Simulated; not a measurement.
# Charge transition levels of Ta started on a Si site in α-quartz SiO2

Supercell of 72 atoms (a = 9.902 Å, b = 9.902 Å, c = 10.886 Å, α = 90.00°, β = 90.00°, γ = 120.00°), the single k point (¼, ¼, ¼) without its symmetry partners, the program with PAW and plane waves, without spin–orbit coupling. Each charge state was relaxed with PBEsol; other functionals are single points on PBEsol atoms; where several starts ran, each row takes the lowest. The valence top and gap of the host come from its small cell on a dense mesh, with the band extrema sought between the mesh points, lined up by the mean potential. Energies hold the monopole and alignment terms (assumed dielectric constant 4.5) and put the Fermi level at the host's valence top.

PBEsol (host gap 5.72 eV):

| charge | energy less that of q = +1 (eV) | moment (μB) | nearest atoms to the placed atom or the middle of the vacant sites (Å) |
| --- | --- | --- | --- |
| +1 | 0.000 | 0 (no spin) | O 1.84, O 1.84, O 1.84, O 1.84 |
| 0 | 4.477 | 1.0 | O 1.88, O 1.88, O 1.90, O 1.90 |

Q: Where do the PBEsol transition levels lie? A level (q/q′) is [E(q′) − E(q)]/(q − q′).

A: Among the charges computed, from the valence top: (+1/0) at 4.48 eV.

HSE06 (host gap 7.67 eV):

```
charge  energy less that of q = +1 (eV)  moment (μB)  nearest atoms to the placed atom or the middle of the vacant sites (Å)
    +1                            0.000  0 (no spin)                                          O 1.84, O 1.84, O 1.84, O 1.84
     0                            5.501          1.0                                          O 1.88, O 1.88, O 1.90, O 1.90
```

Q: Where do the HSE06 transition levels lie? A level (q/q′) is [E(q′) − E(q)]/(q − q′).

A: Among the charges computed, from the valence top: (+1/0) at 5.50 eV.

Q: By HSE06 the formation energies against the elements at the valence top are -2.62 eV (q = +1), 2.88 eV (q = 0). Which of these states is stable with the Fermi level 5.75 eV above the valence top?

A: E(q) + q·E_F gives 3.13 eV (q = +1), 2.88 eV (q = 0), so q = 0 (charges beyond the list could lie lower).

Tantalum on the silicon site acts as a deep donor: its (+1/0) level lies in the upper part of the gap with both functionals, too far below the conduction band to supply free electrons thermally. Electron counting explains this. Ta has one valence electron more than Si, so the positive state corresponds to Ta(V) with an empty 5d shell, and the neutral state to Ta(IV), d¹, in line with its moment of 1.0 μB. The extra electron probably occupies a Ta 5d orbital with Ta–O antibonding character, which would explain why the nearest Ta–O distances grow from 1.84 Å to 1.88–1.90 Å. The HSE06 gap of 7.67 eV is still below the experimental gap of quartz, probably because the fixed share of exact exchange is too small for so weakly screening an oxide, so the depth below the conduction band remains uncertain. The negative formation energy of the positive state doesn't establish easy incorporation, since competing tantalum oxides would limit the Ta chemical potential.

Wall time of the runs, where recorded: PBEsol single point (5 runs), 1.8 to 27 s each on 7 to 8 threads, plus one NVIDIA GB300 GPU for 3 of the runs; PBEsol relaxation (2 runs, 72 atoms), 5.9 to 8.5 s each on one NVIDIA GB200 or H100 GPU, with 2 to 8 threads; HSE06 single point (7 runs), 3.9 s to 23 min each on 2 to 8 threads, plus one NVIDIA GB200 or GB300 or H100 GPU for 4 of the runs. They ran on 2 to 8 threads of AMD EPYC 7R13 or Arm Neoverse V2 (where recorded), plus one NVIDIA GB200 or GB300 or H100 GPU for 9 of the runs. Each time covers all that its run computed. Some machines were shared with other jobs. The program was a development build.
